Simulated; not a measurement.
Computed with DFT PBE, scalar-relativistic, plane waves, PAW. All cells share a 420 eV cutoff and Γ-centred k meshes spaced at most about 0.3 Å⁻¹ (about 0.25 or finer for metals, 2π included). No spin polarisation.

These are static total energies at zero pressure.

Two forms of AlB2As3 were relaxed alike.

1.

```yaml
crystal:
  lattice:
    - [1.64049, -7.19633, 0.00000]
    - [1.64049, 7.19633, 0.00000]
    - [0.00000, 0.00000, 4.06753]
  atoms:
    - { symbol: Al, position: [0.00000, 0.00000, 0.00000] }
    - { symbol: B, position: [0.50000, 0.00000, 0.50000] }
    - { symbol: B, position: [0.00000, 0.50000, 0.50000] }
    - { symbol: As, position: [0.50000, 0.50000, 0.50000] }
    - { symbol: As, position: [0.64833, 0.35167, 0.00000] }
    - { symbol: As, position: [0.35167, 0.64833, 0.00000] }
```

2.

```yaml
crystal:
  lattice:
    - [3.59754, 0.00000, 0.00000]
    - [-1.79877, 3.11556, 0.00000]
    - [0.00000, 0.00000, 9.05779]
  atoms:
    - { symbol: Al, position: [0.33333, 0.66667, 0.66933] }
    - { symbol: B, position: [0.00000, 0.00000, 0.01791] }
    - { symbol: B, position: [0.66667, 0.33333, 0.32037] }
    - { symbol: As, position: [0.33333, 0.66667, 0.94394] }
    - { symbol: As, position: [0.66667, 0.33333, 0.55050] }
    - { symbol: As, position: [0.00000, 0.00000, 0.24794] }
```

Question: Which form is favoured at zero pressure, and by what margin per atom?

Answer: Cell 2 is lower, by 0.45 eV/atom. Cell 1 has space group Cmmm (No. 65), 16.0 Å³/atom and no gap on its mesh; cell 2 has Al and B ordered on zinc blende sites, space group P3m1 (No. 156), 16.9 Å³/atom and a gap of 0.36 eV. Counting As atoms around Al and B (those within 1.25 times the shortest such distance or 1.15 times the sum of covalent radii; the shortest distance is added where it is long for a bond), cell 1 has Al 8, B 4 from 2.6 Å and cell 2 has Al 4, B 4. Cell 1 holds B–B chains (shortest 1.64 Å); in cell 2 the shortest B–B distance is 3.44 Å. The lower one is the more open, so pressure narrows the difference. Both come from invented guesses. Shaken at random and relaxed again, cell 2 came back. The lowest form computed isn't among them: it has Al and B ordered on zinc blende sites, space group I-4m2 (No. 119), 16.8 Å³/atom and lies 30 meV/atom below the best shown.

Kohn–Sham gaps at this level usually fall short of measured ones. Cells without such a test can be saddle points. Some types were kept out of the candidates beforehand, so the set may lack a known form.
